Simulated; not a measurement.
BP (honeycomb monolayer), relaxed with r2SCAN: 6 runs, each a calculation of independent-particle optics. The sheet's in-plane cell has a = 3.204 Å, b = 3.204 Å (γ = 120.0°), and its outermost atoms lie 0.00 Å apart along the normal. B is surrounded by 3 P at 1.85 Å; P is surrounded by 3 B at 1.85 Å. Values at 0 K without nuclear motion; spin polarisation is off, and the phase may be a hypothetical one.

```
CELL_PARAMETERS angstrom
3.20375 0.00000 0.00000
-1.60188 2.77453 0.00000
0.00000 0.00000 24.60000
ATOMIC_POSITIONS crystal
B 0.33333 0.66667 0.33333
P 0.66667 0.33333 0.33333
```
Periodic in the plane only; c spans the vacuum.

On meshes this coarse, single peaks can be features of the mesh. No local fields, no excitons; the zone sum runs over the cells of the mesh, and ε∞ includes the bands left out of the spectrum. Up to four peaks are listed, those above 15 % of the tallest and inside the complete range; the four can differ from row to row. Rows marked drawn have settings drawn at random (some not listed).

```tsv
functional	k mesh	broadening (eV)	scissors (eV)	range (eV)	settings	direct gap on the mesh before scissors (eV)	ε∞ xx	ε∞ yy	ε∞ zz	complete up to (eV)	tallest peaks of mean ε₂ (eV)
PBE	9×9×1	0.1	0.00	0–12	chosen	0.88	3.68	3.68	1.38	12.0	1.00 2.50 6.50
r2SCAN	9×9×1	0.1	0.00	0–12	chosen	1.08	3.26	3.26	1.36	12.0	1.20 2.75 7.00
PBE	9×9×1	0.1	0.46 (to HSE06)	0–12	chosen	0.88	3.17	3.17	1.36	12.0	1.45 3.00 7.00
r2SCAN	6×6×1	0.15	0.00	0–15	drawn	1.07	3.27	3.27	1.36	15.0	1.25 2.75 7.00
PBE	6×6×1	0.15	2.50	2–30	drawn	0.87	2.27	2.27	1.30	22.7	3.70 5.00 9.10
r2SCAN	12×12×1	0.25	2.50	0.5–20	drawn	1.08	2.15	2.15	1.29	20.0	3.90 5.20 9.50
```

A sheet's ε refers to the whole height of the cell: ε − 1 falls as one over that height, zz lacks the depolarisation, and means are over the plane.

Run times: 6 timed runs behind this (inputs of 2 atoms) needed 6.8 to 28 s of wall time each (median 11 s), on 2 threads of AMD EPYC 7R13 (Zen 3). Launch command: `dft run input.yaml --threads 2 --pin off --max-ram 20275MiB --backend cpu --events-out ev --progress --plain --runs-dir out`. The hosts were shared with other jobs. The program was a development build.
